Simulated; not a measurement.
Start of a relaxation of In3GaN4:

```cif
data_structure
_symmetry_space_group_name_H-M 'P 1'
_symmetry_Int_Tables_number 1
_cell_length_a 3.6382
_cell_length_b 3.6382
_cell_length_c 10.2905
_cell_angle_alpha 90.000
_cell_angle_beta 90.000
_cell_angle_gamma 90.000
_cell_volume 136.21
loop_
_atom_site_label
_atom_site_type_symbol
_atom_site_fract_x
_atom_site_fract_y
_atom_site_fract_z
_atom_site_occupancy
In1 In 0.00000 0.00000 0.00000 1
In2 In 0.50000 0.50000 0.25000 1
In3 In 0.50000 0.50000 0.75000 1
Ga1 Ga 0.00000 0.00000 0.50000 1
N1 N 0.50000 0.00000 0.12500 1
N2 N 0.00000 0.50000 0.37500 1
N3 N 0.50000 0.00000 0.62500 1
N4 N 0.00000 0.50000 0.87500 1
```

These are results of DFT PBE, scalar-relativistic, plane waves, PAW, not measurements. Cutoff 420 eV, Gaussian smearing, Γ-centred meshes. Cell and atoms relax first on a coarse mesh and then on a finer one. In between, the cell is made exact in the group found at 0.06 Å. In metals the finer mesh still leaves noise of several meV/atom or more. The steps can't lower the symmetry of their start. No spin polarisation in the relaxation; trial moments died out in a coarse test.

A guess keeps its type if space group and coordination stay and the shape of the cell changes little (axis ratios within about 15 %, angles within 6°); the volume may change.

Problem. Does it keep its structure type, or change into something else?

Solution. It keeps its type. The symmetry stays P-4m2 (No. 115). The volume per atom shrinks by 12.4 %, from 17.0 to 14.9 Å³. The shortest distance goes from 2.23 Å (Ga–N and In–N) to 2.02 Å (Ga–N). The ratio c/a of the conventional cell changes by a factor of 1.01. Counting neighbours within 15 % of an atom's shortest distance, the start has Ga 4, In 4, N 4 and the end Ga 4, In 4, N 4.

The last run used a 12×12×4 mesh (in the run's order of axes) for its 8-atom cell and Gaussian smearing of 0.10 eV. A structure relaxed within its symmetry needn't be a true minimum.

Wall-clock times with 8 atoms in the input, where recorded: PBE single point (3 runs), 5.1 to 20 s each; PBE cell relaxation (2 runs), 29 to 83 s each. They ran on one thread of Intel Xeon 6975P-C (Granite Rapids). Launch command: `dft run input.yaml --threads 1 --pin off --max-ram 2560MiB --backend cpu --events-out ev --progress --plain --runs-dir out`. Each time covers all that its run computed. The hosts were shared with other jobs. The program was a development build.
